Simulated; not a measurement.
All numbers below come from DFT PBE, scalar-relativistic, plane waves, PAW. Cutoff 420 eV, Γ-centred meshes of about 0.25 Å⁻¹ or finer for metals and 0.3 Å⁻¹ for insulators (2π included), Gaussian smearing. No spin polarisation.

All energies are static (0 K, no zero-point motion).

Two relaxed structures of Mg3CdSe2O2:

A. Space group P3m1 (No. 156), trigonal, a = 3.664 Å, c = 12.289 Å. Mg on its first site has 3 O at 2.21 Å and 3 Se at 2.91 Å; Mg on its second site is surrounded by 1 O at 1.93 Å and 3 Se at 2.51 Å; Cd is surrounded by 1 O at 2.16 Å and 3 Se at 2.64 Å; Se on its first site has 3 Cd at 2.64 Å and 3 Mg at 2.90 Å; around O on its first site lie 1 Cd at 2.16 Å and 3 Mg at 2.21 Å; 3 more sites not described.

B. Space group P-4m2 (No. 115), tetragonal, a = 3.890 Å, c = 9.814 Å. Mg on a site of symmetry -4m2 is surrounded by 4 O at 2.04 Å; Mg on a site of symmetry 2mm has 2 O at 2.14 Å and 2 Se at 2.55 Å; around Cd lie 4 Se at 2.63 Å; around Se lie 2 Mg at 2.55 Å and 2 Cd at 2.63 Å; around O lie 4 Mg at 2.04–2.14 Å.

**Question.** Which is lower in energy, and by how much?

**Answer.** B is lower, by 185 meV/atom. A has space group P3m1 (No. 156), 17.9 Å³/atom and no gap on its mesh; B has space group P-4m2 (No. 115), 18.6 Å³/atom and a gap of 1.11 eV. Counting O or Se atoms around Cd and Mg (for each partner element, those within 1.25 times its shortest distance or 1.15 times the sum of covalent radii, where it is the nearest in units of that sum or under 1.3; a slash parts the counts of unlike sites), A has Mg 4/6, Cd 4 and B has Mg 4, Cd 4. The lower one is the more open, so pressure narrows the difference. Both come from trial cells of a structure search.

Kohn–Sham gaps at this level usually fall short of measured ones. The zero gap of P3m1 may come from the functional, which often closes small gaps. Trial moments fell under 0.15 μB along the way in P3m1; another start might hold them. B has imaginary phonons (to 68i cm⁻¹), so it is a saddle point at this level. A kick in its own cell came back all the same. Other cells relaxed within their symmetry can be saddle points.

Wall times, where recorded: PBE single point (2 runs, 8 atoms), 41 to 42 s each on one thread; PBE cell relaxation (2 runs, 8 atoms), 2.8 to 8.3 min each on one thread; PBE phonon run, 32 min on 3 threads. They ran on Arm Neoverse V1. Launch command of the longest: `dft run input.yaml --threads 3 --pin off --max-ram 7680MiB --backend cpu --events-out ev --progress --plain --runs-dir out`. This isn't a like-for-like benchmark. The hosts were shared, so the times are rough. The program was a development build.
